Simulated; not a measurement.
Consider a crystal of Mg₂SiN in space group P4/mmm (No. 123), with Mg on 2h; Si on 1b; N on 1a.

The calculation used an electronic-structure code, DFT PBE, scalar-relativistic, plane waves, PAW. Cutoff 420 eV, Γ-centred mesh, Gaussian smearing, no spin polarisation.

The zero of energy is the elements' standard structures at the same level (N₂ as a molecule); no fitted shifts are applied.

Q: Give the relaxed lattice parameters and positions.

A:

Space group P4/mmm (No. 123). a = 2.771 Å, b = 2.771 Å, c = 6.992 Å, α = 90.00°, β = 90.00°, γ = 90.00°
```json
{"atom": "Mg", "site": "2h", "symmetry": "4mm", "x": "0.5000", "y": "0.5000", "z": "0.1768"}
{"atom": "Si", "site": "1b", "symmetry": "4/mmm", "x": "0.0000", "y": "0.0000", "z": "0.5000"}
{"atom": "N", "site": "1a", "symmetry": "4/mmm", "x": "0.0000", "y": "0.0000", "z": "0.0000"}
```

Around Mg lie 4 N at 2.32 Å, 1 Mg at 2.47 Å, 4 Mg at 2.77 Å and 4 Si at 2.99 Å; Si has 4 Si at 2.77 Å and 8 Mg at 2.99 Å; N has 8 Mg at 2.32 Å and 4 N at 2.77 Å. Another local minimum with the same sites may exist.

Q: And its energy and gap?

A: The energy over the elements is +0.05 eV/atom and the gap on the 16×16×8 mesh of the 4-atom cell is 0 eV (a metal). A positive value: parting into the elements would lower its energy.

The last run used Gaussian smearing of 0.10 eV. An odd number of electrons in the primitive cell allows no gap without spin; a larger cell or a magnetic state could open one. Symmetry constrained the relaxation, so the result can be a saddle point. Another cell of Mg2SiN relaxed alike, in P6_3/mmc, lies 0.30 eV/atom lower, so this cell isn't the stable form at this level.

Wall times, where recorded: PBE single point (3 runs, 4 atoms), 2.3 to 39 s each; PBE cell relaxation (3 runs, 4 to 8 atoms), 39 to 79 s each. They ran on one thread of Arm Neoverse V1. Launch command: `dft run input.yaml --threads 1 --pin off --max-ram 2560MiB --backend cpu --events-out ev --progress --plain --runs-dir out`. This isn't a like-for-like benchmark. The hosts were shared, and the program was a development build.
